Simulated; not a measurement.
Theory: DFT PBE, scalar-relativistic, plane waves, PAW. Cutoff 420 eV, Γ-centred meshes of about 0.25 Å⁻¹ or finer for metals and 0.3 Å⁻¹ for insulators (2π included), Gaussian smearing. No spin polarisation.

Relaxed structures of Si3IrRu, with energies over the first row. Coordination counts Si atoms around Ir and Ru (those within 1.25 times the shortest such distance or 1.15 times the sum of covalent radii, 1.27 where that leaves under three; a plus sign parts nearer from farther groups).

```json
{"#": "1", "form": "P3m1", "sites": "Si 1a, 1c, 1a; Ru 1b; Ir 1c", "V (Å³/atom)": "15.5", "coordination": "Ru 3+3, Ir 4", "ΔE (meV/atom)": "0"}
{"#": "2", "form": "P4/mmm", "sites": "Si 2h, 1a; Ru 1b; Ir 1c", "V (Å³/atom)": "15.9", "coordination": "Ru 8, Ir 6", "ΔE (meV/atom)": "148"}
```

A further structure, relaxed alike:

```cif
data_structure
_symmetry_space_group_name_H-M 'P 1'
_symmetry_Int_Tables_number 1
_cell_length_a 3.6460
_cell_length_b 3.6460
_cell_length_c 6.0626
_cell_angle_alpha 90.000
_cell_angle_beta 90.000
_cell_angle_gamma 90.000
_cell_volume 80.59
loop_
_atom_site_label
_atom_site_type_symbol
_atom_site_fract_x
_atom_site_fract_y
_atom_site_fract_z
_atom_site_occupancy
Si1 Si 0.00000 0.50000 0.41706 1
Si2 Si 0.50000 0.00000 0.41706 1
Si3 Si 0.50000 0.50000 0.05257 1
Ru1 Ru 0.50000 0.50000 0.65958 1
Ir1 Ir 0.00000 0.00000 0.14394 1
```

Q: Where does it fall in the ranking, and at what energy?

A: It falls between rows 1 and 2, 119 meV/atom above row 1, with space group P4mm (No. 99) and 16.1 Å³/atom. Counting Si atoms around Ir and Ru, this cell has Ru 5, Ir 8 and row 1 has Ru 3+3, Ir 4. Row 1 holds Si–Si nets (shortest 2.52 Å); in this cell the shortest Si–Si distance is 2.58 Å, near bonding range too. Around Si on a site of symmetry 2mm lie 2 Ru at 2.34 Å, 2 Ir at 2.46 Å, 4 Si at 2.58 Å and 2 Si at 2.86 Å; around Si on a site of symmetry 4mm lie 1 Ru at 2.38 Å, 4 Ir at 2.64 Å and 4 Si at 2.86 Å; Ru is surrounded by 5 Si at 2.34–2.38 Å; around Ir lie 4 Si at 2.46 Å and 4 Si at 2.64 Å.

The k mesh leaves some 4 meV/atom of noise in the energy of each metallic cell. These runs have no spin–orbit coupling, which can matter for Ir. Trial moments fell under 0.15 μB along the way in P3m1, P4mm and P4/mmm; another start might hold them. With atoms moved at random, row 1 (by 76 meV/atom) fell into a lower structure. Row 2 and the further cell had no clear such test and can be saddle points.

Wall time of the runs, where recorded: PBE single point (3 runs, 5 atoms), 5.9 to 13 s each on one thread; PBE cell relaxation (3 runs, 5 atoms), 18 to 63 s each on one thread; PBE phonon run, 4.3 min on 3 threads. They ran on Intel Xeon 6975P-C (Granite Rapids). Launch command of the longest: `dft run input.yaml --threads 3 --pin off --max-ram 7680MiB --backend cpu --events-out ev --progress --plain --runs-dir out`. The times give a sense of scale, and aren't a controlled comparison. The hosts were shared with other jobs. The program was a development build.
